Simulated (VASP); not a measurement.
# W3C4 in VASP: single point with PBE+D3(BJ)

Aim: the single point of W3C4 with PBE+D3(BJ).

Everything below comes from runs of VASP 6.6.1. Logs are shortened: lines on timing, memory, paths and dates and some standing lists are left out, and cuts for length are marked.

**1. The slab as given**

The cell holds a slab with vacuum, 7 atoms: a = 2.920 Å, b = 2.920 Å, c = 28.583 Å, α = 90.00°, β = 90.00°, γ = 120.00°.

The cell was built by a generator and needn't be a form met in nature.

**2. Single point, PBE+D3(BJ)**

Contents of INCAR:

```
SYSTEM = W3C4
ALGO = Fast
DIPOL = 0.5 0.5 0.351
EDIFF = 1E-6
ENCUT = 520
GGA = PE
IDIPOL = 3
ISIF = 2
ISMEAR = 1
IVDW = 12
LASPH = .TRUE.
LCHARG = .FALSE.
LDIPOL = .TRUE.
LREAL = .FALSE.
LWAVE = .FALSE.
NBANDS = 38
NELM = 100
PREC = Accurate
SIGMA = 0.1
```

Contents of KPOINTS:

```
k-points
0
G
  15 15 1
  0 0 0
```

Contents of POSCAR:

```
W3C4
1.0
    1.4602435473      2.5292160153      0.0000000000
   -2.9204870946      0.0000000000      0.0000000000
    0.0000000000      0.0000000000     28.5828597884
C W
4 3
Direct
    0.6666666667      0.3333333333      0.2099160142
    0.6666666667      0.3333333333      0.3013825742
    0.6666666667      0.3333333333      0.3996603842
    0.6666666667      0.3333333333      0.4972140473
    0.0000000000      0.0000000000      0.2482017344
    0.0000000000      0.0000000000      0.3498770085
    0.0000000000      0.0000000000      0.4492800595
```

Potentials or basis: VASP PAW PBE potentials, release 64 (C, W_sv).

Launch:

```bash
$ cat potpaw_PBE.64/C/POTCAR potpaw_PBE.64/W_sv/POTCAR > POTCAR
$ mpirun -np 1 vasp_std > vasp.out
```

OUTCAR:

```text
SYSTEM = W3C4
   EDIFF = 1E-6
   ENCUT = 520
   GGA = PE
   ISIF = 2
   ISMEAR = 1
   IVDW = 12
   LASPH = .TRUE.
   LREAL = .FALSE.
   NELM = 100
   PREC = Accurate
 IVDW          = 12

 ion  position               nearest neighbor table
   1  0.667  0.333  0.210-   5 2.01   5 2.01   5 2.01
   2  0.667  0.333  0.301-   6 2.18   6 2.18   6 2.18   5 2.27   5 2.27   5 2.27
   3  0.667  0.333  0.400-   7 2.20   7 2.20   7 2.20   6 2.21   6 2.21   6 2.21
   4  0.667  0.333  0.497-   7 2.17   7 2.17   7 2.17
   5  0.000  0.000  0.248-   1 2.01   1 2.01   1 2.01   2 2.27   2 2.27   2 2.27   6 2.91
   6  0.000  0.000  0.350-   2 2.18   2 2.18   2 2.18   3 2.21   3 2.21   3 2.21   7 2.84   5 2.91

   7  0.000  0.000  0.449-   4 2.17   4 2.17   4 2.17   3 2.20   3 2.20   3 2.20   6 2.84

  LATTYP: Found a hexagonal cell.
 ALAT       =     2.9204870946
 C/A-ratio  =     9.7870180086

  Lattice vectors:

 A1 = (   1.4602435473,   2.5292160153,   0.0000000000)
 A2 = (  -2.9204870946,   0.0000000000,   0.0000000000)
 A3 = (   0.0000000000,   0.0000000000,  28.5828597884)

Analysis of symmetry for initial positions (statically):
=====================================================================
 Subroutine PRICEL returns:
 Original cell was already a primitive cell.

 Routine SETGRP: Setting up the symmetry group for a
 hexagonal supercell.

 Subroutine GETGRP returns: Found  6 space group operations
 (whereof  6 operations were pure point group operations)
 out of a pool of 24 trial point group operations.

The static configuration has the point symmetry C_3v.

Analysis of symmetry for dynamics (positions and initial velocities):
=====================================================================
 Subroutine PRICEL returns:
 Original cell was already a primitive cell.

 Routine SETGRP: Setting up the symmetry group for a
 hexagonal supercell.

 Subroutine GETGRP returns: Found  6 space group operations
 (whereof  6 operations were pure point group operations)
 out of a pool of 24 trial point group operations.

The dynamic configuration has the point symmetry C_3v.

 Subroutine INISYM returns: Found  6 space group operations
 (whereof  6 operations are pure point group operations),
 and found     1 'primitive' translations

----------------------------------------------------------------------------------------

                                     Primitive cell

  volume of cell :     211.1285

  direct lattice vectors                    reciprocal lattice vectors
[... 113 lines left out ...]
   EFERMI_NEDOS =   21; number of points for ismear=-14 and -15
   IALGO  =     68    algorithm
   IMIX   =      4    mixing-type and parameters
     AMIX     =   0.40;   BMIX     =  1.00
     AMIX_MAG =   1.60;   BMIX_MAG =  1.00
  volume/ion in A,a.u.               =      30.16       203.54
  Fermi-wavevector in a.u.,A,eV,Ry     =   1.064229  2.011102 15.409740  1.132584
  Thomas-Fermi vector in A             =   2.199741
   LORBIT       =      0    0 simple, 1 ext, 2 COOP (PROOUT), +10 PAW based schemes
   GGA     = PE    functional components
   LHFCALC =     F    Hartree Fock is set to
   AEXX    =    0.0000 exact exchange contribution
   IVDW    =    12    specifies the selected vdW correction
   LEPSILON=     F    determine dielectric tensor
   LRPA    =     F    only Hartree local field effects (RPA)
 non-spin polarized calculation
 RMM-DIIS sequential band-by-band and
 Methfessel and Paxton  Order N= 1 SIGMA  =   0.10
  energy-cutoff  :      520.00
  volume of cell :      211.13
 maximum number of plane-waves:      5787
 NGX is ok and might be reduce to    24
   NGX = 11   NGY = 11   NGZ =107

 dipolmoment           0.000000      0.000000      0.007016 electrons x Angstroem

 number of electron      58.0000000 magnetization

 dipolmoment           0.000000      0.000000     -0.003651 electrons x Angstroem

 Free energy of the ion-electron system (eV)
  ---------------------------------------------------
  ext. energy  EPLUGINS =         0.00000000
  ---------------------------------------------------
  free energy    TOTEN  =       -70.53592415 eV

  energy without entropy =      -70.53657189  energy(sigma->0) =      -70.53614007

 E-fermi :  -0.7535     XC(G=0):  -5.1317

 val. band max:       -0.7878144333   @ k =   0.4000   0.1333   0.0000
 cond. band min:      -0.6848569761   @ k =   0.0000   0.0000   0.0000
 fundamental gap:      0.1029574572
 Fermi energy:        -0.7534688692

 k-point     1 :       0.0000    0.0000    0.0000
  band No.  band energies     occupation
      1     -74.6545      2.00000
      2     -74.5867      2.00000
      3     -74.5798      2.00000
      4     -39.1885      2.00000
      5     -38.8894      2.00000
      6     -38.6996      2.00000
[... 973 lines left out ...]
     37       4.8974      0.00000
     38       5.0809      0.00000

 [... further k-points ...]

------------------------ aborting loop because EDIFF is reached ----------------------------------------

 vacuum level on the upper side and lower side of the slab       (xc-potential included)        -0.230        -0.145

 Edisp (eV)   -2.30513

 E8    (eV) :    -1.0617

  FORCE on cell =-STRESS in cart. coord.  units (eV):
  Direction    XX          YY          ZZ          XY          YZ          ZX
  --------------------------------------------------------------------------------------
  -------------------------------------------------------------------------------------
  Total       2.22249     2.22249    -4.56439     0.00000     0.00000     0.00000
  in kB      16.86564    16.86564   -34.63750     0.00000     0.00000     0.00000
  external pressure =       -0.30 kB  Pullay stress =        0.00 kB

 VOLUME and BASIS-vectors are now :
 -----------------------------------------------------------------------------
  energy-cutoff  :      520.00
  volume of cell :      211.13
      direct lattice vectors                 reciprocal lattice vectors
     1.460243547  2.529216015  0.000000000     0.000000000  0.395379435  0.000000000
    -2.920487095  0.000000000  0.000000000    -0.342408635  0.197689718  0.000000000
     0.000000000  0.000000000 28.582859788     0.000000000  0.000000000  0.034986002

 POSITION                                       TOTAL-FORCE (eV/Angst)
 -----------------------------------------------------------------------------------
      0.00000      1.68614      6.00000         0.000000      0.000000     -0.104380
      0.00000      1.68614      8.61438        -0.000000     -0.000000      0.027473
      0.00000      1.68614     11.42344         0.000000      0.000000     -0.766764
      0.00000      1.68614     14.21180        -0.000000      0.000000     -4.200378
      0.00000      0.00000      7.09432        -0.000000      0.000000      0.194647
      0.00000      0.00000     10.00049        -0.000000     -0.000000     -0.237653
      0.00000      0.00000     12.84171        -0.000000      0.000000      5.087055
 -----------------------------------------------------------------------------------
    total drift:                               -0.000000     -0.000000      0.000957

  FREE ENERGIE OF THE ION-ELECTRON SYSTEM (eV)
  ---------------------------------------------------
  free  energy   TOTEN  =       -72.8410575389 eV

  energy  without entropy=      -72.8417052791  energy(sigma->0) =      -72.84127345

 vacuum level on the upper side and lower side of the slab         5.328         5.415
```

stdout:

```text
POSCAR found type information on POSCAR C W
 POSCAR found :  2 types and       7 ions
 scaLAPACK will be used
 LDA part: xc-table for (Slater+PW92), standard interpolation
 POSCAR, INCAR and KPOINTS ok, starting setup
 FFT: planning ... GRIDC
 FFT: planning ... GRID_SOFT
 FFT: planning ... GRID
 WAVECAR not read
 entering main loop
WARNING in EDDRMM: call to ZHEGV failed, returncode =   8  4     36
```

It took 9.4 min on 1 thread of Intel Xeon Platinum 8375C at 2.90GHz (Ice Lake), shared host; peak memory 0.45 GiB.

What came out:

```
Free energy                : -72.8411 eV
Largest force              : 5.087 eV/Å
Band gap on the k mesh     : none (metal or under the smearing width)
Dispersion energy per atom : -0.329 eV
```

Forces in eV/Å, atoms in the order of the input:
```
C    0.000  0.000 -0.104
C    0.000  0.000  0.027
C    0.000  0.000 -0.767
C    0.000  0.000 -4.200
W    0.000  0.000  0.195
W    0.000  0.000 -0.238
W    0.000  0.000  5.087
```

Spin-orbit coupling is left out, which matters for the levels of W.
